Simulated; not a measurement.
Method: DFT PBE, scalar-relativistic, plane waves, PAW. Settings: cutoff 420 eV, Γ-centred meshes spaced at most about 0.3 Å⁻¹ (2π included), Gaussian smearing. No spin polarisation.

Each guess is relaxed in cell and atoms at zero pressure, on a coarse mesh first where it starts far from rest and then on a converged one. The steps can't lower the symmetry of the start, but it can rise. Energies are static (0 K, no zero-point motion).

Two unrelaxed guesses for Sn2PbS3:

A.

```yaml
crystal:
  lattice:
    - [2.11392, -5.85048, 0.00000]
    - [2.11392, 5.85048, 0.00000]
    - [0.00000, 0.00000, 12.77219]
  atoms:
    - { symbol: Sn, position: [0.38000, 0.62000, 0.58333] }
    - { symbol: Sn, position: [0.38000, 0.62000, 0.91667] }
    - { symbol: Sn, position: [0.62000, 0.38000, 0.41667] }
    - { symbol: Sn, position: [0.62000, 0.38000, 0.08333] }
    - { symbol: Pb, position: [0.38000, 0.62000, 0.25000] }
    - { symbol: Pb, position: [0.62000, 0.38000, 0.75000] }
    - { symbol: S, position: [0.15100, 0.84900, 0.25000] }
    - { symbol: S, position: [0.15100, 0.84900, 0.58333] }
    - { symbol: S, position: [0.15100, 0.84900, 0.91667] }
    - { symbol: S, position: [0.84900, 0.15100, 0.41667] }
    - { symbol: S, position: [0.84900, 0.15100, 0.75000] }
    - { symbol: S, position: [0.84900, 0.15100, 0.08333] }
```

B.

```yaml
crystal:
  lattice:
    - [4.20707, 0.00000, 0.00000]
    - [-2.10353, 3.64343, 0.00000]
    - [0.00000, 0.00000, 10.30517]
  atoms:
    - { symbol: Sn, position: [0.33333, 0.66667, 0.66667] }
    - { symbol: Sn, position: [0.66667, 0.33333, 0.33333] }
    - { symbol: Pb, position: [0.00000, 0.00000, 0.00000] }
    - { symbol: S, position: [0.66667, 0.33333, 0.83333] }
    - { symbol: S, position: [0.00000, 0.00000, 0.50000] }
    - { symbol: S, position: [0.33333, 0.66667, 0.16667] }
```

Question: Do they relax into the same structure? If not, which is lower?

Answer: No. A ends lower, by 10 meV/atom. A: Cmcm at 26.3 Å³/atom → Cmcm at 25.8 Å³/atom; B: P-3m1 at 26.3 Å³/atom → P-3m1 at 25.7 Å³/atom. Counting S atoms around Pb and Sn (those within 1.25 times the shortest such distance or 1.15 times the sum of covalent radii, 1.27 where that leaves under three; a plus sign parts nearer from farther groups; the shortest distance is added where it exceeds 1.18 times the sum of covalent radii), the end of A has Sn 1+4, Pb 1+4 and the end of B has Sn 6 from 2.9 Å, Pb 6 from 3.0 Å. End of A. Conventional cell: a = 4.145 Å, b = 11.952 Å, c = 12.516 Å. Around Sn lie 1 S at 2.59 Å and 4 S at 2.92–2.94 Å; around Pb lie 1 S at 2.73 Å and 4 S at 2.99 Å; S on a site of symmetry m2m is surrounded by 1 Pb at 2.73 Å and 4 Sn at 2.94 Å; 1 more site not described. End of B. Conventional cell: a = 4.174 Å, c = 10.229 Å. Around Sn lie 6 S at 2.93 Å; Pb has 6 S at 3.00 Å; around S on a site of symmetry 3m lie 3 Sn at 2.93 Å and 3 Pb at 3.00 Å; 1 more site not described.

Ends held by symmetry can be saddle points. No dispersion correction is applied, so the spacing and binding between layers, chains or molecules are poorly described (Cmcm), and this can change margins and order among such cells. Spin–orbit coupling, which can matter for Pb, is left out.
